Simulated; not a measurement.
Method: DFT PBE, scalar-relativistic, plane waves, PAW. Settings: cutoff 420 eV, Γ-centred meshes spaced at most about 0.3 Å⁻¹, and about 0.25 Å⁻¹ or finer for metals (2π included), Gaussian smearing. No spin polarisation in the final relaxations.

Temperature and zero-point effects are left out.

Compare these two cells of HfSnSe₄, each relaxed at this level.

A.

```
CELL_PARAMETERS angstrom
3.82148 0.00000 0.00000
-1.91074 3.30950 0.00000
0.00000 0.00000 14.10517
ATOMIC_POSITIONS crystal
Hf 0.00000 0.00000 0.00000
Sn 0.00000 0.00000 0.50000
Se 0.66667 0.33333 0.38584
Se 0.66667 0.33333 0.88981
Se 0.33333 0.66667 0.11019
Se 0.33333 0.66667 0.61416
```

B.

```
CELL_PARAMETERS angstrom
6.74981 0.00000 0.00000
0.00000 3.78145 0.00000
-0.16505 0.00000 7.11293
ATOMIC_POSITIONS crystal
Hf 0.50000 0.50000 0.00000
Sn 0.00000 0.00000 0.00000
Se 0.33740 0.00000 0.77603
Se 0.82267 0.50000 0.77717
Se 0.17733 0.50000 0.22283
Se 0.66260 0.00000 0.22397
```

Question: Which arrangement of the elements on these sites is preferred, and by what margin?

Answer: A is lower, by 48 meV/atom. The two share one framework of sites and differ in which element sits where. A has Hf and Sn ordered on cadmium iodide sites, space group P-3m1 (No. 164), 29.7 Å³/atom and a gap of 0.46 eV on its mesh; B has Hf and Sn ordered on cadmium iodide sites, space group P2/m (No. 10), 30.3 Å³/atom and no gap. Counting Se atoms around Hf and Sn (those within 1.25 times the shortest such distance or 1.15 times the sum of covalent radii), A and B both have Hf 6, Sn 6. Both come from invented guesses.

No dispersion correction is applied, so the spacing and binding between layers, chains or molecules are poorly described (P-3m1, P2/m), and this can change margins and order among such cells. Spin–orbit coupling, which can matter for Hf, is left out. Kohn–Sham gaps at this level usually fall short of measured ones. The zero gap of P2/m may come from the functional, which often closes small gaps. Cells relaxed within their symmetry can be saddle points.

Timing: of two of the runs behind this (PBE cell relaxation; inputs of 6 atoms), the shorter needed 2.6 min of wall time and the longer 4.5 min, on one thread of AMD EPYC 9R45 (Zen 5). Launch command: `dft run input.yaml --threads 1 --pin off --max-ram 2560MiB --backend cpu --events-out ev --progress --plain --runs-dir out`. The hosts were shared, so the times are rough. The program was a development build.
